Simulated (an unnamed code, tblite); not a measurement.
# SrZn₂Se₃ with GFN1-xTB from a Python script

These are simulated results from tblite 0.8.0, not measurements. The cell was built from a prototype and was relaxed with r2SCAN in plane waves (unnamed code). It may be hypothetical. All runs are without spin polarisation.

The symmetry is I4/mmm (No. 139, tetragonal); a = 4.172 Å, c = 16.152 Å in the conventional setting, 23.43 Å³ an atom. Sr has 6 Se at 2.92–2.95 Å; Se has 1 Zn at 2.43 Å and 1 Sr at 2.92 Å; Zn has 2 Se at 2.43–2.73 Å; Se has 2 Zn at 2.73 Å and 4 Sr at 2.95 Å.

tblite solves periodic systems at the zone centre alone, so the script builds a cluster of 2×2×1 conventional cells (48 atoms), which folds in a coarse mesh of k points.

run.py reads:

```python
import json
from ase import Atoms
from ase.build import make_supercell
from ase.units import Bohr, GPa, Hartree
from tblite.interface import Calculator

atoms = Atoms(['Sr', 'Se', 'Zn', 'Se', 'Zn', 'Se'],
              cell=[[-2.08595716, 2.08595716, 8.07596025], [2.08595716, -2.08595716, 8.07596025], [2.08595716, 2.08595716, -8.07596025]],
              scaled_positions=[[0.0, 0.0, 0.0], [0.819509859, 0.819509859, 0.0], [0.331104941, 0.331104941, 0.0], [0.180490141, 0.180490141, 0.0], [0.668895059, 0.668895059, 0.0], [0.5, 0.5, 0.0]],
              pbc=True)
cluster = make_supercell(atoms, [[0, 2, 2], [2, 0, 2], [1, 1, 0]])
calc = Calculator('GFN1-xTB', cluster.numbers, cluster.positions / Bohr, lattice=cluster.cell[:] / Bohr, periodic=cluster.pbc)
calc.set('temperature', 0.02 / Hartree)
calc.set('max-iter', 150)
res = calc.singlepoint()
levels = res.get('orbital-energies') * Hartree
nv = round(res.get('orbital-occupations').sum() / 2)
cells = len(cluster) // len(atoms)
out = {'energy_per_cell': res.get('energy') * Hartree / cells, 'homo': levels[nv - 1], 'lumo': levels[nv],
       'stress': (-res.get('virial') * Hartree / cluster.get_volume() / GPa).tolist(), 'charges': res.get('charges')[:len(atoms)].tolist(), 'electrons': 2 * nv / cells}
json.dump(out, open('results.json', 'w'))
for key, value in out.items():
    print(key, value)
```

Command: `python run.py`.

Output:

```
------------------------------------------------------------
  cycle        total energy    energy error   density error
------------------------------------------------------------
      1     -92.90621022758  -9.2609535E+01   6.9322097E-01
      2      2346.800812634   2.4397070E+03   1.8153706E+00
      3      2773.458363920   4.2665755E+02   1.8697925E+00
      4      904.6492098768  -1.8688092E+03   1.0911066E+00
      5      690.7608800675  -2.1388833E+02   9.1659101E-01
      6     -47.82940335856  -7.3859028E+02   3.0652639E-01
      7     -90.40467965129  -4.2575276E+01   2.5523978E-01
      8     -76.42055931914   1.3984120E+01   3.0674128E-01
      9     -80.31881554853  -3.8982562E+00   2.7201860E-01
     10     -71.79351928151   8.5252963E+00   2.7247188E-01
     11     -77.43951269092  -5.6459934E+00   1.9592652E-01
     12     -75.80321695389   1.6362957E+00   2.0412576E-01
     13     -76.90206220233  -1.0988452E+00   1.9725702E-01
     14     -82.78854130705  -5.8864791E+00   1.6229026E-01
     15     -84.98509974231  -2.1965584E+00   1.4992269E-01
     16     -85.88160248044  -8.9650274E-01   1.4621388E-01
     17     -94.06025055579  -8.1786481E+00   9.3948406E-02
     18     -95.40121720372  -1.3409666E+00   8.0173651E-02
     19     -95.78431024609  -3.8309304E-01   7.6757164E-02
     20     -98.04996901351  -2.2656588E+00   5.4196674E-02
     21     -100.0613952795  -2.0114263E+00   1.6936451E-02
     22     -100.2288091509  -1.6741387E-01   6.5189468E-03
     23     -100.2340611372  -5.2519864E-03   4.1140258E-03
     24     -100.2325706275   1.4905097E-03   2.8462335E-03
     25     -100.2326124562  -4.1828735E-05   2.1344486E-03
     26     -100.2332978222  -6.8536600E-04   1.4826729E-03
     27     -100.2341624278  -8.6460555E-04   5.5521774E-04
     28     -100.2342889714  -1.2654365E-04   2.5911312E-04
     29     -100.2343122927  -2.3321254E-05   2.0622453E-04
     30     -100.2343090447   3.2479986E-06   1.4949902E-04
     31     -100.2343114035  -2.3588173E-06   1.3048075E-04
     32     -100.2343148405  -3.4370573E-06   8.9933788E-05
     33     -100.2343174054  -2.5648541E-06   1.7881471E-05
     34     -100.2343174510  -4.5565741E-08   8.5033070E-06
------------------------------------------------------------

energy_per_cell -340.9393381308581
homo 25.73379416662251
lumo 25.73379416665438
stress [[-2.0368921994392197, 8.228375949119637e-05, -0.0007743002773575533], [8.228375949137062e-05, -2.0368921994314197, -0.0007743002773518515], [-0.0007743002773575933, -0.0007743002773517597, -5.5909067234591125]]
charges [0.868771004138058, -0.37324755436931134, 0.22810078683352586, -0.373229160628235, 0.22787877181529648, -0.5844161955424744]
electrons 24.0
```

The cycle table is in hartree for the whole cluster, and the lines after it are in eV (the energy for one cell). The printed stress is in GPa and positive in compression, and the pressure is its mean diagonal.

GFN1-xTB gives no gap at the points read. On the same cell, plane-wave PBE (unnamed code, 8×8×8 k points and the special points) gives a level spacing of 0.01 eV, too small to call a gap and r2SCAN a gap of 0.53 eV; on shared hosts these took about 27 and 50 core-seconds on the 6-atom cell. Semilocal gaps usually lie below measured ones.

The same script was run on cells scaled at fixed shape and fractional coordinates:

```
volume (Å³/atom)  energy (meV/atom)  pressure (GPa, positive in compression)  gap (eV)
           20.62               -8.6                                     3.08      0.00
           22.02              -18.0                                    -0.69      0.00
           23.43                0.0                                    -3.22      0.00
           24.83               36.3                                    -4.93      0.00
           26.24               84.9                                    -6.08      0.00
```

A Birch-Murnaghan fit puts the minimum at 21.72 Å³/atom, 7.3 % below the given cell, with a bulk modulus of 51.6 GPa at fixed shape.

xTB was fitted mostly to molecules, and a small cluster samples few k points, so gaps, pressures and kinks along a curve can be far from a solid's.

Spin-orbit coupling is left out.
